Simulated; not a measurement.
**Ionic part of the dielectric constant of CsI at 0.4 GPa, mode by mode**

The calculation used DFT PBE+D3(BJ), scalar-relativistic, plane waves, PAW. Cutoff 420 eV, 6×6×6 k-points (Γ-centred), fixed occupations. No spin polarisation. Phonons by linear response, acoustic sum rule imposed.

It takes space group Fm-3m (No. 225, cubic). Conventional cell: a = 7.609 Å, b = 7.609 Å, c = 7.609 Å, α = 90.00°, β = 90.00°, γ = 90.00°. Cs (site symmetry m-3m) has 6 I at 3.80 Å as nearest neighbours. Around I (site symmetry m-3m) lie 6 Cs at 3.80 Å.

The cell is the ideal cubic rocksalt prototype; this isn't the usual structure of the compound. Spin–orbit coupling is left out, which matters for heavy elements.

The primitive cell has V = 110.13 Å³ and ε∞,xx = 2.862. Each polar mode adds Δε = (4.92064×10⁷/V)·S/ν² along x, with S its oscillator strength in e²/amu, ν in cm⁻¹ and V in Å³.

Task: From these modes, find each Δε and ε0,xx.
| ν (cm⁻¹) | S_xx (e²/amu) |
| --- | --- |
| 68.3 | 0.02289 |

Result:
| ν (cm⁻¹) | Δε |
| --- | --- |
| 68.3 | 2.19 |

The sum is 2.190, so ε0,xx = 5.05; the run's tensor has 5.05.

Task: Where do the longitudinal modes lie for a wave vector along x?

Result: At 91 cm⁻¹. The Lyddane–Sachs–Teller product Π(ν_LO/ν_TO)² = 1.77 matches ε0/ε∞ = 1.77.

Cost: 1 run of about 0.98 core-minutes, on Intel Xeon Processor @ 2.50GHz (Skylake/Cascade Lake) (shared hosts).